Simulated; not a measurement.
LaN, settings compared

input.yaml:

```yaml
crystal:
  lattice:
    - [0.0, 2.583205, 2.583205]
    - [2.583205, 0.0, 2.583205]
    - [2.583205, 2.583205, 0.0]
  atoms:
    - { symbol: La, position: [0.0, 0.0, 0.0] }
    - { symbol: "N", position: [0.5, 0.5, 0.5] }
  symmetry: { tolerance: 0.0003 }
kpoints:
  mp_grid: { grid: [6, 6, 6], shift: [0, 0, 0] }
magnetization:
  spin_polarized: false
scf:
  occupations: { method: gaussian, width: 0.1158 }
hamiltonian:
  pseudopotentials: { kind: paw }
  xc: r2scan
basis:
  ecutwfc: 500
output:
  forces: true
  stress: true
  eigenvalues: true
  write_density: true
  write_potential: true
  elf: true
  volumetric_format: npy
```

Launch command:

```bash
dft run input.yaml --threads 1 --pin off --max-ram 2560MiB --backend cpu --events-out ev --progress --plain --runs-dir out
```

Origin of the cell: a known structure type with other elements, at an estimated volume, so it need not be a known compound.

Output of this run (shortened):

```
SCF iter   1: F=—  HF=-6652.358548 eV  Δρ=1.46e-2  dr2=1.20e-1  dr2_τ=9.08e-2
SCF iter   2: F=—  HF=-6652.446569 eV  Δρ=1.67e-2  dr2=1.01e-1  dr2_τ=1.61e-2
SCF iter   3: F=—  HF=-6652.427049 eV  Δρ=3.47e-3  dr2=3.45e-3  dr2_τ=2.48e-4
SCF iter   4: F=—  HF=-6652.426766 eV  Δρ=1.26e-3  dr2=4.34e-4  dr2_τ=4.55e-5
SCF iter   5: F=—  HF=-6652.426706 eV  Δρ=2.04e-4  dr2=9.49e-6  dr2_τ=3.51e-7
SCF iter   6: F=—  HF=-6652.426706 eV  Δρ=1.85e-5  dr2=3.39e-8  dr2_τ=1.39e-8
SCF iter   7: F=-6652.426706 eV  HF=-6652.426706 eV  Δρ=6.57e-6  dr2=4.32e-9  dr2_τ=1.40e-9
the search or the solves at the SCF's close seem to have found levels that the self-consistency loop had missed (the run counts 1). By its estimate they hold under 1e-12 electrons; where the […]
SCF 1 converged in 7 iterations: F = -6652.426706 eV  dr2 = 4.32e-9
SCF converged after 7 iterations
Free energy (F): -6652.426706 eV
Harris-Foulkes:  -6652.426706 eV  (|F-HF|=1.05e-8)
Internal energy: -6652.426054 eV  (E = F + TS)
E sigma→0 (E₀):  -6652.426380 eV
Entropy (-TS):   -0.000653 eV (-0.326 meV/atom)
Fermi energy:    12.941217 eV
--- Per-component energies (eV) ---
  E_band       = 15.364268
  E_kinetic    = 325.796632
  E_local      = -382.349514  (includes V_loc(G=0)·N_el)
  E_nonlocal   = 140.028085
  E_hartree    = 124.609409
  E_xc         = -194.062995
  E_vxc        = -248.032148  (∫ρ·V_xc dr)
  E_paw        = -5566.586411  (= ΣΔE_a)
  E_vpaw       = -82.409969  (= ΣTr[D̂ρ^β])
  E_aug_tail   = 0.000022  (compensation charges beyond the density's cutoff)
  E_vtau       = 13.112806  (kinetic-family band-sum trace: ∫τ·v_τ [+ j·A + Jᵃ·Aᵃ] dr)
  E_ewald      = -1099.900231
  E_core_change = 0.038948  (= ΣΔE_core)
  E_smearing   = -0.000653  (= −TS)
  Σ components = -6652.426706   (vs F -6652.426706, Δ=0.00e0)
--- Forces (eV/Å), atoms counted from 1 ---
  atom   1  La    -0.000000    -0.000000     0.000000
  atom   2  N      0.000000     0.000000    -0.000000
  max |Σ_I F_I| component: 0.0 eV/Å
--- Stress (GPa, compression-positive) ---
       11.673144      -0.000000      -0.000000
       -0.000000      11.673144       0.000000
        0.000000       0.000000      11.673144
  P = ⅓ Tr σ = 11.6731 GPa (116.731 kbar)
```

The same input was run again with these changes:

1. `kpoints.mp_grid.shift` [0, 0, 0] → [0.5, 0.5, 0.5]; `scf.eigensolver.kind` default → davidson; `basis.precision` default → f64; `scf.mixing.algorithm` default → broyden; `scf.mixing.beta` default → 0.5
2. `kpoints.mp_grid.grid` [6, 6, 6] → [3, 3, 3]
3. `scf.initial_density.chi_scale` default → 0.3; `hamiltonian.pseudopotentials` { kind: paw } → { kind: nc }
4. `scf.occupations` { method: gaussian, width: 0.1158 } → { method: fixed }; `scf.max_iter` default → 50

```tsv
run	end	SCF iterations	P (GPa)	max force component (eV/Å)	moment (μB)	ΔE(σ→0) (meV/atom)
base	converged	7	11.67	0.000	–	0
1	converged	13	12.31	0.000	–	0.88
2	converged	8	13.51	0.000	–	62.95
3	converged	8	23.61	0.000	–	–
4	converged	7	11.64	0.000	–	-0.10
```

Energies are compared only where functional, datasets, charge and starting cell are the same.

Not properties of the system: run 2 (too coarse or loose: `kpoints.mp_grid.grid` = [3, 3, 3]).

Caveats of the base run: no spin-orbit coupling, though heavy elements are present; the k mesh is coarse if the cell is a metal.

Run 1: the k mesh keeps only part of the crystal's symmetry.
Run 3: the cutoff lies below the datasets' advice.

The base run ran for 1.1 s on 1 thread of AMD EPYC 9R45 96-Core Processor (Zen 5), on a shared host, peak memory 0.51 GiB, from the program's own first density.
